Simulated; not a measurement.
## Reading a calculation: Ce2O2S-type Gd₂SeO₂

**The experiment.** The Crystallography Open Database holds a cell as deposited of trigonal Gd2SeO2 (space group P-3m1), temperature not stated (1960): a, c = 3.873, 6.854 Å, 17.81 Å³/atom.

Method: PBE+U (U_eff = 6 eV on Gd 4f), scalar-relativistic; collinear spin; PAW, 420 eV, 6×6×4 k-mesh, Gaussian smearing of 0.05 eV. The datasets are the program's generated set soft_2.

The start was a prototype's sites filled with these elements; the Crystallography Open Database holds the compound in this structure.

The relaxed structure (symmetry read at 0.01 Å). Symmetry: P-3m1, No. 164, trigonal system. The conventional cell has a = 3.915 Å, b = 3.915 Å, c = 6.927 Å, α = 90.00°, β = 90.00°, γ = 120.00°. Around Gd (site symmetry 3m) lie 4 O at 2.33 to 2.34 Å. O (site symmetry 3m) is surrounded by 4 Gd at 2.33 to 2.34 Å. Around Se (site symmetry -3m) lie 6 Gd at 3.02 Å and 6 O at 3.44 Å. (Neighbours are counted to 15 % beyond the shortest distance.)

Problem. Should it be a metal or an insulator?

Solution. Formal charges Gd³⁺, O²⁻, Se²⁻ leave Gd³⁺ with an open 4f⁷ shell. A part-filled shell gives a gap only if something splits it: here on each such atom exchange fills one spin channel and leaves the other empty, so the half-filled shell acts almost as a closed one, and the gap is 1.93 eV.

Problem. What kind of gap is it?

Solution. It is indirect: 1.93 eV, against 2.40 eV for the smallest direct gap. Within 0.6 eV of the edges the projected states are 79 % Se 4p at the top of the valence band and 83 % Gd 5d at the bottom of the conduction band. The lowest excitation takes an electron from Se back to Gd, as in polar semiconductors.

Problem. What moment should the f shell carry?

Solution. Hund's first rule gives Gd³⁺ with 7 f electrons 7 unpaired spins, a spin moment of 7 μB; the run has 6.87 μB on Gd (atomic spheres) and 7.05 f electrons on orthogonalised orbitals. The moment is close to the ion's, so in this run the shell is localised and nearly fully polarised.

Problem. How ionic is it?

Solution. Bader charges against formal ones: Gd +2.00 (+3), O −1.36 (−2), Se −1.28 (−2). The cations give up 67 % of the formal charge; Bader charges stay under formal ones because the anions' density reaches into the cations' basins.

Problem. How stiff is it, in energy terms?

Solution. B0·V0 = 104.2 GPa × 18.40 Å³ = 11.96 eV/atom sets the scale: near the minimum ΔE ≈ ½ B0 V0 x², with x = V/V0 − 1, and a pressure of 1.0 GPa squeezes the volume by about 1 %. At the ends of the curve: x = −5.5 % predicts 18.2 meV/atom and the run gives 20.2; x = +10.0 % predicts 59.6 meV/atom and the run gives 50.0. Compression costs more and expansion less than the parabola says, since the crystal stiffens as it shrinks; B0′ measures that.

Problem. Which Debye temperature follows from the elastic moduli?

Solution. K = 104 GPa and G = 57 GPa (Hill). With a density of 7.682 g/cm³ (mean mass 85.1 u, 18.39 Å³/atom), K = 104.4 and G = 56.9 GPa from the unrounded constants, v_l = √((K + 4G/3)/ρ) = 4850 m/s and v_t = √(G/ρ) = 2720 m/s. The mean [(1/v_l³ + 2/v_t³)/3]^(−1/3) is 3030 m/s, and θ_D = (ħ/k_B)(6π²/V)^(1/3) v_m ≈ 340 K, with V the volume an atom.

All results together:

- Volume: 18.39 Å³/atom
- Band gap: 1.93 eV
- Smallest direct gap: 2.40 eV (over both spins)
- Magnetic state: ferromagnetic
- Site spin moments: Gd 6.87 μB
- Spin moment of the cell: 14.00 μB
- Bader charges: Gd 2.00; O -1.36; Se -1.28 e
- f electrons (orthogonalised atomic orbitals): Gd 7.05
- Bulk modulus (Birch–Murnaghan): 104 GPa
- Pressure derivative B0′: 4.6
- Shear modulus (Hill): 57 GPa
- Young's modulus: 145 GPa
- Poisson's ratio: 0.27
- Elastically stable: yes

**Against experiment.** PBE+U gives 3.915, 6.927 Å and 18.39 Å³/atom, +3.3 % in volume (+1.1 % in length) from the database's cell. PBE tends to overestimate volumes, and a Hubbard U, which takes the open shell out of the bonding, usually adds to that.

For elements this heavy, spin–orbit coupling would shift levels and gaps; it isn't included here. The run wasn't fully tested for a lower electronic state. Site moments are of spin, integrated over atomic spheres.

Run times: 9 of the runs behind this (inputs of 5 atoms) needed 25 s to 2.7 min of wall time each (median 30 s), on 4 threads of Arm Neoverse V1. For example: PBE+U fixed-volume relaxation (7 runs), 25 to 36 s each; PBE+U elastic-constant run, 2.7 min. Launch command: `dft run input.yaml --threads 4 --pin off --max-ram 8192MiB --backend cpu --events-out ev --progress --plain --runs-dir out`. Each time covers all that its run computed. The hosts were shared with other jobs. The program was a development build.
